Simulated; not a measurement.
ZnSe built on the zincblende prototype, relaxed with r2SCAN: it is cubic, F-43m (No. 216); a = 5.665 Å in the conventional setting, 22.72 Å³ an atom. Zn is surrounded by 4 Se at 2.45 Å; Se is surrounded by 4 Zn at 2.45 Å. The cell was then strained (x, y and z are the cube axes), with the atoms relaxed again; stress is positive in compression. The values are computed, spin-unpolarised, and not measurements.

- Uniaxial -1.0 % along z, other directions held: r2SCAN's stress changes by +0.91 GPa along the strain and +0.55 GPa across it.
- Isotropic -1.0 % on every length: the pressure changes by +2.11 GPa, and the HSE06 gap (Γ) goes from 2.422 to 2.559 eV.
- Epitaxial strain of -1.0 % in the (001) plane: the free normal strain is +1.18 % and the in-plane stress changes by +0.83 GPa.
- In that film r2SCAN's threefold valence top at Γ splits as 2+1 from the top, by 0.087 eV.
- Uniaxial strain of -1.14 % along [111], atoms relaxed: the xy stress changes by +0.319 GPa.
- That strain splits the valence top at Γ by 0.068 eV (r2SCAN).

Q: Estimate C₁₁, C₁₂ and the bulk modulus from the uniaxial step.

A: With compression positive, C₁₁ ≈ −Δσ∥/ε = (-0.91)/(-0.0100) = 91 GPa and C₁₂ ≈ (-0.55)/(-0.0100) = 55 GPa; B = (C₁₁ + 2C₁₂)/3 = 67 GPa. A one-sided step carries third-order terms: it reads high by some per cent.

Q: What bulk modulus does the isotropic step give?

A: Δ ln V = 3 ln(0.9900) = -0.0302, so B ≈ −ΔP/Δ ln V = 70 GPa, against 67 GPa from C₁₁ and C₁₂; one-sided steps of finite size carry third-order terms.

Q: Give the volume deformation potential of that gap and its pressure coefficient.

A: a_V = ΔE_g/Δ ln V = (+0.137)/(-0.0302) = -4.54 eV; dE_g/dP = −a_V/B = +65 meV/GPa, with HSE06's gap and r2SCAN's modulus.

Q: What do the film's normal strain and stress say about the elastic constants?

A: ε⊥/ε∥ = (+0.0118)/(-0.0100) = -1.18, which linear elasticity sets to −2C₁₂/C₁₁ = -1.21 from the uniaxial step. The biaxial modulus is M = −Δσ/ε∥ = 83 GPa (C₁₁ + C₁₂ − 2C₁₂²/C₁₁ = 80 GPa).

Q: How much elastic energy does the film store, with 22.72 Å³ an atom?

A: u = M ε∥² = −Δσ ε∥ = -0.83 × (-0.0100) = 0.0083 GPa, and 1 GPa Å³ is 6.2415 meV: 1.18 meV an atom. The total energies of the two runs differ by 1.20 meV an atom.

Q: Extract the shear deformation potential b.

A: Without spin-orbit coupling the splitting is 3|b| |ε_zz − ε_xx| = 3|b| × 0.0218, so |b| = 0.087/0.0654 = 1.33 eV.

Q: Estimate C₄₄.

A: A strain ε along [111] has ε_xy = ε/3 = -0.00380, an engineering shear of 2ε/3, so C₄₄ ≈ −Δσ_xy/(2ε/3) = 42 GPa, atoms relaxed.

Q: Extract the deformation potential d.

A: Without spin-orbit coupling the splitting is 3√3 |d| ε_xy = √3 |d| |ε|, so |d| = 0.068/(1.732 × 0.0114) = 3.44 eV.

The runs are scalar-relativistic, without spin-orbit coupling.

The meshes of the hybrids are coarse, so their gaps aren't converged to the digits shown.

Wall times with 2 atoms in the input: r2SCAN single point (5 runs), 2.5 to 6.2 s each on 2 to 4 threads; HSE06 single point (2 runs), 37 to 90 s each on 2 to 4 threads, plus one NVIDIA H100 GPU for one of the runs. They ran on 2 to 4 threads of AMD EPYC 7R13 (Zen 3) or Intel Xeon at 2.5 GHz (Skylake/Cascade Lake), where recorded, plus one NVIDIA H100 GPU for one of the runs. Launch command of the longest: `dft run input.yaml --threads 4 --pin off --max-ram 4608MiB --backend cpu --events-out ev --progress --plain --runs-dir out`. Each time covers all that its run computed. Some hosts were shared, so the times are rough. The program was a development build.
